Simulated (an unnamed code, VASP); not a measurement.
# CaF2: VASP beside the unnamed code

```
Ca F
1.0
     3.60187    0.00000    0.00000
    -1.80094    3.11931    0.00000
     0.00000    0.00000    4.89495
Ca F
1 2
Direct
  0.00000 0.00000 0.00000
  0.33333 0.66667 0.19633
  0.66667 0.33333 0.80367
```

Change from the starting cell: species swapped into the MgBr2 type (P-3m1, No. 164).

Alike in both runs: functional PBE; k mesh 6 × 6 × 4; occupations gaussian, width 0.1 eV; no spin polarisation.

The unnamed code relaxed the structure, and its values are those at the end. VASP's run is a single point on that final structure, the one shown.

```csv
,VASP,unnamed code
version,VASP 6.6.1,unnamed code
potentials or method,"VASP PAW PBE potentials, release 64 (Ca_sv, F)","scalar-relativistic, plane waves, PAW"
plane-wave cutoff (eV),520,420
valence electrons in the cell,24,24
```

```tsv
	VASP	unnamed code	unnamed code less VASP
gap on the k mesh at the Fermi level (eV)	6.58	6.60	+0.015
least direct gap on the mesh (eV)	6.60	6.61	+0.015
pressure (GPa)	0.5	0.2	-0.25
rms of the force components (eV/Å)	0.017	0.001	-0.0158
```

A k mesh can miss the band edges.

Run times:

- unnamed code: 12 s of wall time on 1 thread of an Arm Neoverse V2, started by `dft run input.yaml --threads 1 --pin off --max-ram 2048MiB --backend cpu --events-out ev --progress --plain --runs-dir out`.

Each time is that of a single run on a host shared with other jobs, which can slow it. The unnamed code's time covers its whole relaxation, of 10 steps. The unnamed code was a development build.
